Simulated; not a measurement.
Molecular dynamics on a 2×2×1 supercell (16 atoms) of Ga2SbP (ordering on wurtzite), relaxed with r2SCAN. Forces come from PBE: constant energy and volume (NVE), velocities drawn at 200 K, steps of 3 fs. Classical nuclei, no spin polarisation; a few dozen steps show the first response, not equilibrium. The structure comes from a prototype and may be hypothetical.

```yaml
crystal:
  lattice:
    - [8.1710381533, 0.0, 0.0]
    - [-4.0855190767, 7.0763266161, 0.0]
    - [0.0, 0.0, 6.7573349523]
  atoms:
    - { symbol: P, position: [0.3333333333, 0.1666666667, -0.0007748173] }
    - { symbol: Sb, position: [0.1666666667, 0.3333333333, 0.4973796802] }
    - { symbol: Ga, position: [0.3333333333, 0.1666666667, 0.6488041178] }
    - { symbol: Ga, position: [0.1666666667, 0.3333333333, 0.1045910194] }
    - { symbol: P, position: [0.3333333333, 0.6666666667, -0.0007748173] }
    - { symbol: Sb, position: [0.1666666667, 0.8333333333, 0.4973796802] }
    - { symbol: Ga, position: [0.3333333333, 0.6666666667, 0.6488041178] }
    - { symbol: Ga, position: [0.1666666667, 0.8333333333, 0.1045910194] }
    - { symbol: P, position: [0.8333333333, 0.1666666667, -0.0007748173] }
    - { symbol: Sb, position: [0.6666666667, 0.3333333333, 0.4973796802] }
    - { symbol: Ga, position: [0.8333333333, 0.1666666667, 0.6488041178] }
    - { symbol: Ga, position: [0.6666666667, 0.3333333333, 0.1045910194] }
    - { symbol: P, position: [0.8333333333, 0.6666666667, -0.0007748173] }
    - { symbol: Sb, position: [0.6666666667, 0.8333333333, 0.4973796802] }
    - { symbol: Ga, position: [0.8333333333, 0.6666666667, 0.6488041178] }
    - { symbol: Ga, position: [0.6666666667, 0.8333333333, 0.1045910194] }
kpoints:
  mp_grid: { grid: [3, 3, 2] }
hamiltonian:
  xc: pbe
scf:
  occupations: { method: fermi_dirac, width: 0.02 }
md:
  ensemble: nve
  temperature: 200
  timestep: 3.0
  n_steps: 30
  initial_velocities: maxwell_boltzmann
  seed: 7667
```

Run as `dft run input.yaml --threads 4 --pin off --max-ram 3686MiB --backend cpu --events-out ev --progress --plain --runs-dir out`. Wall time 7 min on 4 threads of Arm Neoverse N1, on a shared host, load about 0.7 per core; peak host memory 1.6 GiB.

```csv
step,t (fs),T (K),free energy F from step 0 (meV/atom),kinetic energy (meV/atom),largest force (eV/Å)
0,0,200,0.0,24.2,0.12
1,3,197,0.4,23.8,0.22
2,6,188,1.5,22.8,0.34
3,9,174,3.2,21.1,0.45
4,12,157,5.3,19.0,0.56
5,15,137,7.7,16.6,0.69
6,18,118,10.0,14.3,0.80
7,21,100,12.2,12.1,0.88
8,24,85,14.0,10.3,0.93
9,27,74,15.3,9.0,0.94
10,30,69,16.0,8.3,0.92
11,33,68,16.1,8.2,0.92
12,36,71,15.7,8.6,0.92
13,39,77,14.9,9.4,0.90
14,42,86,13.9,10.4,0.87
15,45,95,12.8,11.5,0.85
16,48,103,11.8,12.5,0.84
17,51,110,11.0,13.3,0.83
18,54,114,10.5,13.8,0.82
19,57,115,10.3,13.9,0.81
20,60,114,10.5,13.8,0.80
21,63,110,10.9,13.4,0.78
22,66,106,11.4,12.8,0.79
23,69,101,12.0,12.3,0.86
24,72,97,12.6,11.7,0.90
25,75,94,12.9,11.4,0.91
26,78,93,13.1,11.2,0.89
27,81,93,13.0,11.3,0.84
28,84,96,12.7,11.6,0.77
29,87,100,12.2,12.1,0.70
30,90,105,11.6,12.7,0.70
```

The temperature starts at 200 K, is lowest at step 11 (68 K, 33 fs) and ends at 105 K. The atoms start on their lattice sites with kinetic energy alone, so much of it first passes into potential energy. The conserved energy stays within 0.08 meV an atom. By the last step the atoms have moved 0.10 Å in the root mean square, the drift of the whole cell taken out, 0.14 Å at most.

Positions (Å) and forces (eV/Å) at step 30:
```
P    1.991   1.261   0.042     0.459  -0.388   0.057
Sb  -0.046   2.334   3.400     0.014   0.100  -0.198
Ga   2.009   1.188   4.462    -0.035  -0.145  -0.391
Ga  -0.015   2.403   0.716    -0.395  -0.137   0.188
P    0.100   4.732   0.059    -0.496   0.221  -0.284
Sb  -2.005   5.923   3.242     0.114   0.462   0.411
Ga  -0.076   4.713   4.436     0.339  -0.165   0.020
Ga  -1.993   5.924   0.595    -0.114  -0.015  -0.005
P    6.060   1.199   0.027     0.556   0.020  -0.278
Sb   4.027   2.351   3.341     0.286   0.233   0.180
Ga   6.081   1.119   4.370    -0.213  -0.102   0.126
Ga   4.101   2.409   0.681    -0.361  -0.005   0.133
P    4.078   4.748  -0.031     0.464   0.101   0.313
Sb   2.063   5.779   3.403    -0.054   0.256  -0.036
Ga   4.224   4.761   4.393    -0.432  -0.504  -0.228
Ga   2.105   5.942   0.759    -0.132   0.068  -0.009
```

Where bands overlap the cell is a metal at that level, and these k meshes limit energies, forces and stress. Overlaps of a few tenths of an eV in semilocal functionals can be an artefact that a hybrid or GW lifts.
